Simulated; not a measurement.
Theory: DFT PBE, scalar-relativistic, plane waves, PAW. Settings: cutoff 420 eV, Γ-centred meshes spaced at most about 0.3 Å⁻¹, and about 0.25 Å⁻¹ or finer for metals (2π included), Gaussian smearing. No spin polarisation.

These are static total energies at zero pressure.

Compare these two cells of HfNb3F, each relaxed at this level.

1.

Space group P-6m2 (No. 187). a = 6.560 Å, b = 6.560 Å, c = 4.644 Å, α = 90.00°, β = 90.00°, γ = 120.00°
| atom | site | symmetry | x | y | z |
| --- | --- | --- | --- | --- | --- |
| Hf | 1a | -6m2 | 0.0000 | 0.0000 | 0.0000 |
| Nb | 3k | mm2 | 0.1352 | 0.8648 | 0.5000 |
| F | 1d | -6m2 | 0.3333 | 0.6667 | 0.5000 |

2.

Space group P4mm (No. 99). a = 4.457 Å, b = 4.457 Å, c = 6.328 Å, α = 90.00°, β = 90.00°, γ = 90.00°
```csv
atom,site,symmetry,x,y,z
Hf,1b,4mm,0.5000,0.5000,0.5458
Nb,1b,4mm,0.5000,0.5000,0.0516
Nb,2c,2mm.,0.5000,0.0000,0.2805
F,1a,4mm,0.0000,0.0000,0.2659
```

**Question.** Which form is favoured at zero pressure, and by what margin per atom?

**Answer.** Cell 2 is lower, by 0.38 eV/atom. Cell 1 has space group P-6m2 (No. 187), 34.6 Å³/atom and no gap on its mesh; cell 2 has space group P4mm (No. 99), 25.1 Å³/atom and no gap. Counting Hf or Nb atoms around F (for each partner element, those within 1.25 times its shortest distance or 1.15 times the sum of covalent radii, where it is the nearest in units of that sum or under 1.3), cell 1 has F 3 and cell 2 has F 4. The denser one is the lower, and pressure would at first widen the difference. Even the lower one lies +0.49 eV/atom against the reference forms of the elements (uncorrected), so neither is stable at this level. In cell 1, Hf is surrounded by 6 Nb at 2.78 Å; around Nb lie 1 F at 2.25 Å, 2 Nb at 2.66 Å and 2 Hf at 2.78 Å; F is surrounded by 3 Nb at 2.25 Å. In cell 2, Hf is surrounded by 4 Nb at 2.79 Å, 2 Nb at 3.13–3.20 Å and 4 F at 3.62 Å; around Nb on a site of symmetry 4mm lie 4 Nb at 2.66 Å, 2 Hf at 3.13–3.20 Å and 4 F at 3.43 Å; F has 4 Nb at 2.23 Å, 4 Nb at 3.43 Å and 4 Hf at 3.62 Å; 1 more site not described. Both come from invented guesses. The lowest form computed isn't among them: it has the antiperovskite type, space group Pm-3m (No. 221), 17.2 Å³/atom and lies 0.57 eV/atom below the best shown.

Spin–orbit coupling, which can matter for Hf, is left out. A magnetic state wasn't ruled out in cells without spin, among them P-6m2, P4mm. Cells relaxed within their symmetry can be saddle points. Some candidate types were left out of the draw beforehand, so a known form may be missing.
